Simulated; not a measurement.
**Relaxing molybdenum (simple cubic)**

All numbers below come from DFT, PBE, plane waves (420 eV) with PAW, scalar-relativistic.

k-point mesh 12×12×12, Fermi-Dirac smearing 0.1 eV, no spin polarisation. Cell and atoms relax.

Starting structure:

```
Mo
1.0
     2.56293    0.00000    0.00000
     0.00000    2.56293    0.00000
     0.00000    0.00000    2.56293
Mo
1
Direct
  0.00000 0.00000 0.00000
```

The pressure at the start is 10.0 GPa. By how much does the volume change?

From 16.83 to 17.66 Å³ per atom, 4.9 %. The final cell has a = 2.604 Å.

How much energy does the relaxation gain?

24.8 meV per atom.

Time and hardware: the PBE relaxation behind this took 7.3 s of wall time on one thread of Intel Xeon Platinum 8259CL (Skylake/Cascade Lake). The host was shared with other jobs. The program was a development build.
